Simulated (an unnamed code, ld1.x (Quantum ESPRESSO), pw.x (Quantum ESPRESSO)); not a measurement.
**boron: does the TM potential hold in the solid?**

B, norm-conserving Troullier–Martins (Kleinman–Bylander form), made with ld1.x (Quantum ESPRESSO) 7.5 (PBEsol, scalar-relativistic). Core [He], reference 2s1.75 2p1.25. Waves: 2s (bound): rc 1.65 bohr; 2p (bound): rc 2.05 bohr; 3d channel at -0.05 Ry: rc 1.60 bohr. Local part: all-electron potential smoothed inside 1.20 bohr (lloc = -2). Core correction: a·sin(br)/r model core, default radius (core density twice the valence density).

Atomic tests: cutoffs needed: 21 Ry and 45 Ry (the cutoffs (Ry, on a coarse ladder) from which the occupation-weighted sum of valence levels, in a spherical-Bessel basis at the reference potential, stays within 10 and 1 mRy of its value at 400 Ry); ghost test: no extra level below or beside the all-electron valence levels (s, p, d, f tested) (spherical-Bessel basis up to 400 Ry, 20 bohr box); largest excitation error: +98 meV (all-electron minus pseudo) for 2s1 2p0, out of 7 test configurations.

Crystal test: diamond B in pw.x 7.5, no spin, 11³ k-points, Fermi–Dirac smearing 0.01 Ry, cutoffs 55/220 Ry. The reference is all-electron LAPW (unnamed code) with the same functional, mesh and smearing; V0 and B0 come from Birch–Murnaghan fits to the pressures at five volumes. Errors are pseudo minus all-electron; Δ is the rms difference of the E(V) curves that follow from these fits, minima aligned, over ±6 % about the mean V0. Mesh and smearing are coarse, so the numbers serve the comparison and aren't converged zero-temperature values; the lattice is a test structure that the element need not adopt.

| V (Å³/atom) | P all-electron (GPa) | P pseudo (GPa) |
| --- | --- | --- |
| 7.786 | 10.30 | 7.23 |
| 7.991 | 4.90 | 2.10 |
| 8.196 | 0.07 | -2.49 |
| 8.401 | -4.24 | -6.59 |
| 8.606 | -8.09 | -10.26 |

All-electron: a0 = 4.033 Å (V0 = 8.20 Å³/atom), B0 = 182.1 GPa.

Pseudopotential: mean pressure error (GPa): -2.59; a0 (Å): 4.014; a0 error (%): -0.48; B0 error (%): -0.1; Δ (meV/atom): 4.7. The largest radius (2.05 bohr) exceeds half the bond length (1.65 bohr), so the spheres overlap, which is one possible source of error among others.

Task: At the middle volume, how do free energy and pressure move when the wave cutoff is lowered (ecutrho kept at four times it)?

Result:

```
cutoff (Ry)  shift of F (meV/atom)  shift of P (GPa)
         25                  +49.9             -2.72
         33                  +26.8             +0.41
         44                  +14.4             -0.74
```

The run at the middle volume (56 k-points, 7 iterations) took about 5.2 s on one core of a shared host (Neoverse-V1, 32 threads, 247 GiB, load 25).
